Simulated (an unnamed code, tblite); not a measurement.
# PdS2 with GFN2-xTB from a Python script

These are simulated results from tblite 0.8.0, not measurements. The cell was built from a prototype and was relaxed with r2SCAN in plane waves (unnamed code). Not every such cell is a known phase. All runs are without spin polarisation.

Space group Fm-3m (No. 225), cubic; a = 5.956 Å in the conventional setting, 17.61 Å³ an atom. Pd is surrounded by 8 S at 2.58 Å; S is surrounded by 4 Pd at 2.58 Å.

tblite solves periodic systems at the zone centre alone, so the script builds a cluster of 2×2×2 conventional cells (96 atoms), which folds in a coarse mesh of k points.

Input script:

```python
import json
from ase import Atoms
from ase.build import make_supercell
from ase.units import Bohr, GPa, Hartree
from tblite.interface import Calculator

atoms = Atoms(['Pd', 'S', 'S'],
              cell=[[0.0, 2.977993, 2.977993], [2.977993, 0.0, 2.977993], [2.977993, 2.977993, -0.0]],
              scaled_positions=[[0.0, -0.0, -0.0], [0.25, 0.25, 0.25], [0.75, 0.75, 0.75]],
              pbc=True)
cluster = make_supercell(atoms, [[-2, 2, 2], [2, -2, 2], [2, 2, -2]])
calc = Calculator('GFN2-xTB', cluster.numbers, cluster.positions / Bohr, lattice=cluster.cell[:] / Bohr, periodic=cluster.pbc)
calc.set('temperature', 0.02 / Hartree)
calc.set('max-iter', 150)
res = calc.singlepoint()
levels = res.get('orbital-energies') * Hartree
nv = round(res.get('orbital-occupations').sum() / 2)
cells = len(cluster) // len(atoms)
out = {'energy_per_cell': res.get('energy') * Hartree / cells, 'homo': levels[nv - 1], 'lumo': levels[nv],
       'stress': (-res.get('virial') * Hartree / cluster.get_volume() / GPa).tolist(), 'charges': res.get('charges')[:len(atoms)].tolist(), 'electrons': 2 * nv / cells}
json.dump(out, open('results.json', 'w'))
for key, value in out.items():
    print(key, value)
```

Command: `python run.py`.

What it printed:

```
------------------------------------------------------------
  cycle        total energy    energy error   density error
------------------------------------------------------------
      1     -355.6981161484  -3.5629343E+02   2.3195942E-01
      2     -355.8059176821  -1.0780153E-01   9.7242894E-02
      3     -354.6433423550   1.1625753E+00   5.0693507E-02
      4     -355.3606990979  -7.1735674E-01   3.9457123E-02
      5     -349.0370923122   6.3236068E+00   1.2658006E-01
      6     -355.6475079381  -6.6104156E+00   2.8471271E-02
      7     -355.9309168311  -2.8340889E-01   1.0962945E-02
      8     -355.9595771170  -2.8660286E-02   4.7975121E-03
      9     -355.8888363366   7.0740780E-02   1.3337320E-02
     10     -355.9651847387  -7.6348402E-02   2.4211276E-03
     11     -355.9653684053  -1.8366661E-04   2.0223643E-03
     12     -355.9658612253  -4.9281998E-04   1.0230676E-03
     13     -355.9658995174  -3.8292109E-05   8.6399129E-04
     14     -355.9658596276   3.9889765E-05   7.3364923E-04
     15     -355.9659580396  -9.8412039E-05   4.7808142E-04
     16     -355.9659806472  -2.2607527E-05   4.2381062E-04
     17     -355.9658281369   1.5251027E-04   6.7939016E-04
     18     -355.9660177180  -1.8958112E-04   1.8662593E-04
     19     -355.9660291272  -1.1409199E-05   8.0141295E-05
     20     -355.9660274766   1.6506640E-06   9.0025444E-05
     21     -355.9660103323   1.7144226E-05   2.1282349E-04
     22     -355.9660287106  -1.8378307E-05   5.5515365E-05
     23     -355.9660288632  -1.5251283E-07   4.2732981E-05
     24     -355.9660290317  -1.6850305E-07   3.1880083E-05
     25     -355.9660292072  -1.7552236E-07   1.9147541E-05
------------------------------------------------------------

energy_per_cell -302.6977822599308
homo -10.266059044116753
lumo -10.266058048675438
stress [[6.187938650098247, -5.318161177949045e-08, -5.2022081066924513e-08], [-5.318161191544769e-08, 6.187938636865919, -4.8529097648060426e-08], [-5.2022081082941e-08, -4.852909767809806e-08, 6.187938639111277]]
charges [-0.3916165609455434, 0.1958486662255827, 0.19586080567613817]
electrons 22.0
```

The cycle table is in hartree for the whole cluster, and the lines after it are in eV (the energy for one cell). The printed stress is in GPa and positive in compression, and the pressure is its mean diagonal.

GFN2-xTB gives no gap at the points read. On the same cell, plane-wave PBE (unnamed code, 8×8×8 k points and the special points) gives no gap (an overlap of 0.48 eV at the points read) and r2SCAN no gap (an overlap of 0.48 eV at the points read); on shared hosts these took about 2.3 and 6.5 core-seconds on the 3-atom cell.

The same script was run on cells scaled at fixed shape and fractional coordinates:

```csv
volume (Å³/atom),energy (meV/atom),"pressure (GPa, positive in compression)",gap (eV)
15.49,190.4,24.34,0.00
16.55,65.5,13.90,0.00
17.61,0.0,6.19,0.00
18.66,-21.1,0.42,0.00
19.72,-9.2,-3.92,0.00
```

A Birch-Murnaghan fit puts the minimum at 18.76 Å³/atom, 6.6 % above the given cell, with a bulk modulus of 86 GPa at fixed shape.

xTB was fitted mostly to molecules, and a small cluster samples few k points, so gaps, pressures and kinks along a curve can be far from a solid's.

Spin-orbit coupling is left out.
